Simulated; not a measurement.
**Zn started in the widest void in zincblende BN, 65 atoms, charge +2**

All numbers below come from an electronic-structure code, DFT, PBEsol, PAW, plane waves.

Command:

```sh
dft run in.yaml --threads 8 --pin off --max-ram 118750MiB --runs-dir r --events-out ev --progress --plain --backend cuda --devices 0, --max-vram 170GiB
```

The input less its lattice and atoms:

```yaml
crystal:
  symmetry: { detect: false }
kpoints:
  mp_grid: { grid: [1, 1, 1], shift: [0.25, 0.25, 0.25] }
hamiltonian:
  xc: pbesol
total_charge: 2
scf:
  occupations: { method: fermi_dirac, width: 0.01 }
relax:
  f_tol: 0.03
  max_steps: 80
  escape_saddle: false
  adjacent_minimum: "off"
output:
  forces: true
  eigenvalues: true
  populations: true
  charged_corrections: { epsilon: 7.1 }
```

Start:

```
B N Zn
1.0
     7.21159    0.00000    0.00000
     0.00000    7.21159    0.00000
     0.00000    0.00000    7.21159
B N Zn
32 32 1
Cartesian
  0.0073 7.2013 0.0022
  7.1718 7.1965 3.5715
  7.2109 3.6368 0.0377
  0.0033 3.6466 3.6039
  3.6124 7.2069 7.1941
  3.6113 7.2082 3.5693
  3.6155 3.5850 7.2035
  3.6199 3.6054 3.5878
  1.8077 1.7908 0.0014
  1.7919 1.8145 3.5714
  1.7852 5.3841 7.2068
  1.8113 5.4055 3.5989
  5.4106 1.7908 7.2081
  5.4326 1.8089 3.5870
  5.4073 5.4358 7.1887
  5.4069 5.4005 3.6144
  1.8067 7.1873 1.7866
  1.7990 0.0096 5.4282
  1.7953 3.6125 1.8068
  1.7622 3.6000 5.4210
  5.4184 0.0222 1.8051
  5.3920 7.2039 5.3650
  5.3854 3.6091 1.8083
  5.4305 3.5962 5.4100
  0.0093 1.8149 1.7585
  7.1958 1.8094 5.3864
  7.1999 5.4012 1.8079
  7.2059 5.4019 5.4289
  3.6222 1.8107 1.8071
  3.6018 1.8080 5.3875
  3.5926 5.3882 1.7986
  3.6023 5.4053 5.4443
  0.9413 0.8613 0.9228
  0.8973 0.8732 4.5212
  0.9109 4.5173 0.8791
  0.9030 4.5284 4.5023
  4.5443 0.9027 0.9008
  4.5232 0.9075 4.4822
  4.5161 4.5180 0.8934
  4.5255 4.5125 4.4797
  2.7148 2.6669 0.8881
  2.6880 2.7219 4.4878
  2.7377 6.3189 0.8884
  2.7471 6.2944 4.5095
  6.3150 2.6993 0.8845
  6.3384 2.7275 4.5395
  6.2974 6.2860 0.8975
  6.3039 6.2976 4.5015
  2.7206 0.9036 2.6980
  2.7004 0.9217 6.2878
  2.7240 4.5090 2.7039
  2.6813 4.4839 6.3092
  6.3396 0.8676 2.7326
  6.3085 0.9347 6.3170
  6.3171 4.5227 2.7042
  6.2563 4.5460 6.3081
  0.8913 2.7139 2.7095
  0.9021 2.7162 6.3265
  0.9049 6.2959 2.7078
  0.8876 6.3154 6.3055
  4.4993 2.6993 2.7154
  4.4957 2.6810 6.3162
  4.5162 6.2871 2.7039
  4.5143 6.3233 6.3326
  2.7241 2.6851 2.6823
```

Steps:

```tsv
step	energy less the first (eV)	largest force component (eV/Å)
start	0.000	10.944
1	-6.738	6.010
2	-9.920	0.566
3	-9.927	0.414
4	-9.952	0.056
5	-9.954	0.032
6	-9.954	0.033
7	-9.954	0.024
```

A structure on the way, about -9.92 eV from the start:

```xyz
65
Lattice="7.2116 0.0000 0.0000 0.0000 7.2116 0.0000 0.0000 0.0000 7.2116" Properties=species:S:1:pos:R:3 pbc="T T T"
B     7.2091    7.2060    7.2025
B     7.1831    7.1828    3.6008
B     7.1895    3.6033    7.1815
B     7.1825    3.6275    3.6251
B     3.6078    7.1785    7.1761
B     3.6247    7.1776    3.6200
B     3.6295    3.6221    7.1756
B     3.7338    3.7522    3.7480
B     1.7829    1.7782    7.1725
B     1.6607    1.6722    3.7334
B     1.8023    5.4303    7.1803
B     1.7817    5.4403    3.6238
B     5.4375    1.7974    7.1779
B     5.4439    1.7797    3.6235
B     5.4119    5.4077    7.2053
B     5.4346    5.4353    3.6018
B     1.7803    7.1738    1.7736
B     1.8002    7.1843    5.4290
B     1.6680    3.7379    1.6724
B     1.7829    3.6277    5.4381
B     5.4346    7.1818    1.7951
B     5.4097    7.2080    5.4033
B     5.4437    3.6265    1.7767
B     5.4388    3.6061    5.4328
B     7.1810    1.7778    1.7752
B     7.1851    1.7989    5.4310
B     7.1851    5.4337    1.7981
B     7.2087    5.4101    5.4064
B     3.7332    1.6595    1.6489
B     3.6275    1.7822    5.4365
B     3.6281    5.4381    1.7777
B     3.6078    5.4368    5.4341
N     0.9024    0.8998    0.8966
N     0.8436    0.8451    4.5596
N     0.8485    4.5622    0.8447
N     0.9023    4.5088    4.5066
N     4.5718    0.8420    0.8371
N     4.5102    0.9025    4.5036
N     4.5125    4.5064    0.8990
N     4.5710    4.5676    4.5653
N     2.7099    2.6960    0.7916
N     2.7125    2.7157    4.6135
N     2.7060    6.3070    0.8824
N     2.7056    6.3117    4.5200
N     6.3146    2.7041    0.8830
N     6.3172    2.7064    4.5201
N     6.3130    6.3078    0.8962
N     6.3113    6.3108    4.5063
N     2.7026    0.7906    2.6920
N     2.7064    0.8859    6.3057
N     2.7070    4.6115    2.7043
N     2.7079    4.5216    6.3104
N     6.3134    0.8875    2.6986
N     6.3135    0.8989    6.3069
N     6.3156    4.5236    2.7027
N     6.3143    4.5095    6.3103
N     0.7999    2.7053    2.6971
N     0.8902    2.7050    6.3086
N     0.8872    6.3095    2.6998
N     0.9008    6.3093    6.3084
N     4.6264    2.7101    2.7028
N     4.5269    2.7053    6.3090
N     4.5230    6.3101    2.6995
N     4.5143    6.3094    6.3087
Zn    2.7148    2.6999    2.7025
```

End:

```
B N Zn
1.0
     7.21159    0.00000    0.00000
     0.00000    7.21159    0.00000
     0.00000    0.00000    7.21159
B N Zn
32 32 1
Direct
  0.99938 0.99899 0.99857
  0.99632 0.99590 0.49870
  0.99628 0.49912 0.99549
  0.99581 0.50247 0.50206
  0.49948 0.99592 0.99551
  0.50287 0.99542 0.50205
  0.50286 0.50249 0.99501
  0.52180 0.52170 0.52119
  0.24646 0.24607 0.99406
  0.22913 0.22871 0.51469
  0.25019 0.75302 0.99582
  0.24756 0.75435 0.50221
  0.75338 0.24982 0.99582
  0.75471 0.24717 0.50218
  0.75037 0.74999 0.99926
  0.75445 0.75405 0.49933
  0.24648 0.99449 0.24568
  0.25019 0.99622 0.75261
  0.22914 0.51499 0.22827
  0.24756 0.50262 0.75394
  0.75338 0.99623 0.24938
  0.75038 0.99969 0.74957
  0.75471 0.50262 0.24674
  0.75441 0.49976 0.75363
  0.99485 0.24606 0.24565
  0.99661 0.24980 0.75258
  0.99662 0.75299 0.24938
  0.00009 0.74998 0.74957
  0.51544 0.22875 0.22831
  0.50300 0.24720 0.75394
  0.50302 0.75438 0.24676
  0.50013 0.75406 0.75366
  0.12474 0.12431 0.12391
  0.11783 0.11738 0.63183
  0.11783 0.63221 0.11699
  0.12565 0.62493 0.62453
  0.63261 0.11740 0.11700
  0.62536 0.12522 0.62454
  0.62535 0.62497 0.12480
  0.63482 0.63440 0.63400
  0.37423 0.37379 0.10972
  0.37707 0.37671 0.64061
  0.37528 0.87472 0.12245
  0.37554 0.87544 0.62687
  0.87514 0.37487 0.12242
  0.87584 0.37510 0.62686
  0.87530 0.87488 0.12431
  0.87578 0.87535 0.62512
  0.37427 0.11009 0.37338
  0.37527 0.12286 0.87433
  0.37716 0.64101 0.37638
  0.37552 0.62727 0.87504
  0.87514 0.12281 0.37447
  0.87530 0.12472 0.87447
  0.87585 0.62726 0.37469
  0.87576 0.62552 0.87494
  0.11046 0.37378 0.37344
  0.12324 0.37485 0.87431
  0.12327 0.87470 0.37446
  0.12514 0.87488 0.87448
  0.64137 0.37659 0.37617
  0.62767 0.37512 0.87504
  0.62770 0.87545 0.37472
  0.62593 0.87536 0.87494
  0.37796 0.37759 0.37727
```

The calculation finished and met its thresholds.

Time: 5.7 s of wall time on one NVIDIA GB200 with 8 processor threads, on a host shared with other runs; peak host memory 1.6 GiB.

Problem. How much energy did the relaxation gain, and which atom moved most?

Solution. 9.95 eV in 7 steps, from a start with small random displacements (neighbours that lie too close to an added atom are first pushed off); atom 8 (B) moved 0.27 Å, the median atom 0.04 Å (drift of the whole cell removed).
